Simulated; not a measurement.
The calculation used an electronic-structure code, DFT PBE, scalar-relativistic, plane waves, PAW. Settings: cutoff 420 eV, Γ-centred meshes spaced at most about 0.3 Å⁻¹, and about 0.25 Å⁻¹ or finer for metals (2π included), Gaussian smearing. No spin polarisation.

All energies are static (0 K, no zero-point motion).

Question: Order these relaxed structures of Al2BSb3 by energy, lowest first, with the energy over the lowest of them.
1.

```cif
data_structure
_symmetry_space_group_name_H-M 'Cmc2_1'
_symmetry_Int_Tables_number 36
_cell_length_a 12.5352
_cell_length_b 7.2187
_cell_length_c 6.8100
_cell_angle_alpha 90.000
_cell_angle_beta 90.000
_cell_angle_gamma 90.000
_cell_volume 616.22
loop_
_atom_site_label
_atom_site_type_symbol
_atom_site_symmetry_multiplicity
_atom_site_Wyckoff_symbol
_atom_site_fract_x
_atom_site_fract_y
_atom_site_fract_z
_atom_site_occupancy
Al1 Al 8 b 0.83861 0.33595 0.50023 1
B1 B 4 a 0.00000 0.85315 0.49704 1
Sb1 Sb 8 b 0.85130 0.30575 0.89270 1
Sb2 Sb 4 a 0.00000 0.86210 0.84239 1
```

2.

```cif
data_structure
_symmetry_space_group_name_H-M 'P6_3mc'
_symmetry_Int_Tables_number 186
_cell_length_a 4.1573
_cell_length_b 4.1573
_cell_length_c 20.9706
_cell_angle_alpha 90.000
_cell_angle_beta 90.000
_cell_angle_gamma 120.000
_cell_volume 313.88
loop_
_atom_site_label
_atom_site_type_symbol
_atom_site_symmetry_multiplicity
_atom_site_Wyckoff_symbol
_atom_site_fract_x
_atom_site_fract_y
_atom_site_fract_z
_atom_site_occupancy
Al1 Al 2 b 0.66667 0.33333 0.50604 1
Al2 Al 2 b 0.66667 0.33333 0.82908 1
B1 B 2 b 0.66667 0.33333 0.16885 1
Sb1 Sb 2 b 0.66667 0.33333 0.27933 1
Sb2 Sb 2 b 0.66667 0.33333 0.63523 1
Sb3 Sb 2 b 0.66667 0.33333 0.95656 1
```

3.

```cif
data_structure
_symmetry_space_group_name_H-M 'P3m1'
_symmetry_Int_Tables_number 156
_cell_length_a 4.1767
_cell_length_b 4.1767
_cell_length_c 10.4174
_cell_angle_alpha 90.000
_cell_angle_beta 90.000
_cell_angle_gamma 120.000
_cell_volume 157.38
loop_
_atom_site_label
_atom_site_type_symbol
_atom_site_symmetry_multiplicity
_atom_site_Wyckoff_symbol
_atom_site_fract_x
_atom_site_fract_y
_atom_site_fract_z
_atom_site_occupancy
Al1 Al 1 b 0.33333 0.66667 0.01202 1
Al2 Al 1 c 0.66667 0.33333 0.65692 1
B1 B 1 a 0.00000 0.00000 0.33787 1
Sb1 Sb 1 c 0.66667 0.33333 0.91361 1
Sb2 Sb 1 a 0.00000 0.00000 0.55851 1
Sb3 Sb 1 b 0.33333 0.66667 0.27108 1
```

4.

```cif
data_structure
_symmetry_space_group_name_H-M 'I-4m2'
_symmetry_Int_Tables_number 119
_cell_length_a 4.1447
_cell_length_b 4.1447
_cell_length_c 18.1597
_cell_angle_alpha 90.000
_cell_angle_beta 90.000
_cell_angle_gamma 90.000
_cell_volume 311.96
loop_
_atom_site_label
_atom_site_type_symbol
_atom_site_symmetry_multiplicity
_atom_site_Wyckoff_symbol
_atom_site_fract_x
_atom_site_fract_y
_atom_site_fract_z
_atom_site_occupancy
Al1 Al 4 e 0.50000 0.50000 0.15991 1
B1 B 2 a 0.00000 0.00000 0.00000 1
Sb1 Sb 4 f 0.00000 0.50000 0.06869 1
Sb2 Sb 2 d 0.50000 0.00000 0.25000 1
```

Answer: 1 (0 meV/atom), 4 (74 meV/atom), 3 (91 meV/atom), 2 (102 meV/atom). Forms: cell 1 Cmc2_1; cell 4 I-4m2; cell 3 P3m1; cell 2 P6_3mc. Counting Sb atoms around Al and B (those within 1.25 times the shortest such distance or 1.15 times the sum of covalent radii; a plus sign parts nearer from farther groups): cell 1 has Al 4, B 4; cell 4 has Al 4, B 4; cell 3 has Al 4, B 1+3; cell 2 has Al 4, B 4. All come from invented guesses. Even the lowest of the cells shown lies +0.08 eV/atom against the elements.

For metals, differences of a few meV/atom aren't resolved. Spin–orbit coupling, which can matter for Sb, is left out. Cells relaxed within their symmetry can be saddle points. Some structure types and database cells were kept out of the candidates from the start, so a known form may be missing.
